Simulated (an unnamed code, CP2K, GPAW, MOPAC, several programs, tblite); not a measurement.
# AlGa₃N₄ (ordering on zincblende) from semi-empirical methods to plane-wave DFT

AlGa₃N₄ as one 8-atom ordering (P-43m) on the zincblende lattice, relaxed with r2SCAN in the unnamed code, was computed with several methods. Space group P-43m (No. 215), cubic; conventional cell a = 4.465 Å, 11.13 Å³ an atom. Around Al lie 4 N at 1.89 Å; around N lie 1 Al at 1.89 Å and 3 Ga at 1.95 Å; around Ga lie 4 N at 1.95 Å. Simulation only: spin-unpolarised, and no claim that this is the phase found in nature.

```cif
data_structure
_symmetry_space_group_name_H-M 'P 1'
_symmetry_Int_Tables_number 1
_cell_length_a 4.4655
_cell_length_b 4.4655
_cell_length_c 4.4655
_cell_angle_alpha 90.000
_cell_angle_beta 90.000
_cell_angle_gamma 90.000
_cell_volume 89.04
loop_
_atom_site_label
_atom_site_type_symbol
_atom_site_fract_x
_atom_site_fract_y
_atom_site_fract_z
_atom_site_occupancy
Al1 Al 0.00000 0.00000 0.00000 1
N1 N 0.24466 0.24466 0.24466 1
Ga1 Ga 0.50000 0.50000 0.00000 1
N2 N 0.75534 0.75534 0.24466 1
Ga2 Ga 0.50000 0.00000 0.50000 1
N3 N 0.75534 0.24466 0.75534 1
Ga3 Ga 0.00000 0.50000 0.50000 1
N4 N 0.24466 0.75534 0.75534 1
```

Gaps and times are for a single point on this cell; volume and bulk modulus come from each method's own relaxation or energy curve at fixed shape, which is too stiff where a cell has free coordinates or axes. Times are rough, from shared hosts (Arm Neoverse V2), and each method has its own mesh and cell size. A double dagger marks a value from a curve with shape and coordinates held. PM6 (MOPAC), PM7 (MOPAC), GFN1-xTB (tblite), GFN2-xTB (tblite) treat a cluster of cells at its zone centre, which samples few k points: where these miss a band edge, the gap comes out too large for that reason alone. Gaps from k meshes are read at a limited set of points (mesh, symmetry points, PBE's band edges), so each method's own least gap may be somewhat smaller. xTB and the PM methods were fitted mostly to molecules, and can miss a solid's gap by electronvolts. Minimal bases can be far off for gaps. GLLB-SC's gap includes the derivative discontinuity. d marks a direct gap, i an indirect one (no mark: not told apart), a dash a value that wasn't computed or didn't pass its checks.

| method | kind | gap (eV) | own volume (Å³/atom) | bulk modulus (GPa) | atoms computed | processor time |
| --- | --- | --- | --- | --- | --- | --- |
| light PBE (260 eV and a coarse mesh) | light plane-wave | 1.99 d | – | – | 8 | 1 s |
| PM7 (MOPAC) | semi-empirical | 7.40 | – | – | 64 | – |
| PM6 (MOPAC) | semi-empirical | 5.97 | – | – | 64 | – |
| GFN1-xTB (tblite) | tight binding | 1.27 | – | – | 64 | – |
| GFN2-xTB (tblite) | tight binding | 2.21 | 10.68‡ | 144‡ | 64 | – |
| PBE | semilocal | 2.36 d | 11.48 | 177‡ | 8 | 6.2 s |
| PBE/SZV (CP2K) | small basis | 2.50 d | 11.99‡ | 161‡ | 8 | – |
| r2SCAN | semilocal | 2.82 d | 11.13 | 200‡ | 8 | 16 s |
| GLLB-SC (GPAW) | model potential | 3.48 | – | – | 8 | – |
| PBE/DZVP (CP2K) | small basis | 2.38 d | 11.58‡ | 171‡ | 8 | – |

Against r2SCAN (2.82 eV) and with closed or daggered gaps left aside, the nearest gap at the points sampled is that of PBE/SZV (CP2K) (-0.32 eV) and the farthest that of PM7 (MOPAC) (+4.58 eV). r2SCAN is only a yardstick of convenience: semilocal gaps usually lie below measured ones, which GLLB-SC and hybrids aim to mend.

Volumes against r2SCAN's: PBE +3.1 %.
